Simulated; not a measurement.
## BeS: relaxed-ion elastic tensor

The calculation used DFT PBE, scalar-relativistic, plane waves, PAW. Settings: 420 eV plane-wave cutoff, Γ-centred 9×9×4 mesh, fixed occupations. No spin polarisation.

Equilibrium structure at this level:
```
Be S
1.0
     3.43941    0.00000    0.00000
    -1.71971    2.97862    0.00000
     0.00000    0.00000    5.66705
Be S
2 2
Direct
  0.33333 0.66667 0.64333
  0.66667 0.33333 0.14333
  0.33333 0.66667 0.01745
  0.66667 0.33333 0.51745
```

It was reached by relaxing an invented guess, and it needn't be the stable form of this composition.

Q: Give the relaxed-ion elastic constants (GPa, Voigt order xx yy zz yz xz xy, on the Cartesian axes of the cell above).

A:
```
186.4  52.9  35.5   0.0   0.0   0.0
 52.9 186.4  35.5   0.0   0.0   0.0
 35.5  35.5 213.5   0.0   0.0   0.0
  0.0   0.0   0.0  55.4   0.0   0.0
  0.0   0.0   0.0   0.0  55.4   0.0
  0.0   0.0   0.0   0.0   0.0  66.8
```

Q: Is the crystal stable against homogeneous strain?

A: Yes: the least eigenvalue of the tensor is 55.4 GPa.

Q: And the moduli of a polycrystal (Hill averages)?

A: B = 93 GPa, G = 65 GPa, E = 159 GPa, ν = 0.21.

The PBE elastic-constant run behind this (4 atoms in its input) took 2.6 min on one thread of Arm Neoverse V1, with a peak memory of 0.39 GiB. The command was `dft run input.yaml --threads 1 --pin off --max-ram 2048MiB --backend cpu --events-out ev --progress --plain --runs-dir out`. The host was shared, and the program was a development build.
